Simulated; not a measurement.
The calculation used an electronic-structure code, DFT PBE, scalar-relativistic, plane waves, PAW. All cells share a 420 eV cutoff and Γ-centred k meshes spaced about 0.3 Å⁻¹ or finer (0.25 for metals, 2π included). No spin polarisation.

Relaxed structures of SnGe2, with energies over the first row. Coordination counts Ge atoms around Sn (those within 1.25 times the shortest such distance or 1.15 times the sum of covalent radii; a plus sign parts nearer from farther groups).

```
#      form             sites  V (Å³/atom)  coordination  ΔE (meV/atom)
1     P-3m1  Sn 2c; Ge 2d, 2d         28.0          Sn 3              0
2      Imma      Sn 4e; Ge 8h         27.9          Sn 2             10
3     P-3m1  Sn 2d; Ge 2c, 2d         28.1          Sn 1             51
4     P-3m1      Sn 1a; Ge 2d         23.1          Sn 6            118
5  I4_1/amd      Sn 4a; Ge 8e         22.3        Sn 4+2            135
```

A further structure, relaxed alike:

```cif
data_structure
_symmetry_space_group_name_H-M 'P 1'
_symmetry_Int_Tables_number 1
_cell_length_a 4.1336
_cell_length_b 4.1336
_cell_length_c 4.1336
_cell_angle_alpha 78.740
_cell_angle_beta 78.740
_cell_angle_gamma 78.740
_cell_volume 67.02
loop_
_atom_site_label
_atom_site_type_symbol
_atom_site_fract_x
_atom_site_fract_y
_atom_site_fract_z
_atom_site_occupancy
Sn1 Sn 0.00000 0.00000 0.00000 1
Ge1 Ge 0.34319 0.34319 0.34319 1
Ge2 Ge 0.65681 0.65681 0.65681 1
```

Task: Place it among the others.

Result: It is the highest, 154 meV/atom above row 1, with space group R-3m (No. 166) and 22.3 Å³/atom. Counting Ge atoms around Sn, this cell has Sn 8 and row 1 has Sn 3. Around Sn lie 8 Ge at 2.90–3.03 Å; around Ge lie 1 Ge at 2.65 Å, 4 Sn at 2.90–3.03 Å and 3 Ge at 3.03 Å.

Even the lowest cell shown lies +0.04 eV/atom against the elements' standard structures at this level. The k mesh leaves some 4 meV/atom of noise in the energy of each metallic cell. With atoms moved at random, row 1 came back. Row 2, row 3, row 4, row 5 and the further cell had no clear such test and can be saddle points. Some types were kept out of the candidates beforehand, so the set may lack a known form.

Wall times, where recorded: PBE cell relaxation (6 runs, 3 to 6 atoms), 1.8 to 15 min each on one thread; PBE phonon run, 24 min on 3 threads. They ran on Intel Xeon at 2.5 GHz (Skylake/Cascade Lake). Launch command of the longest: `dft run input.yaml --threads 3 --pin off --max-ram 7680MiB --backend cpu --events-out ev --progress --plain --runs-dir out`. Each time covers all that its run computed. The hosts were shared, so the times are rough. The program was a development build.
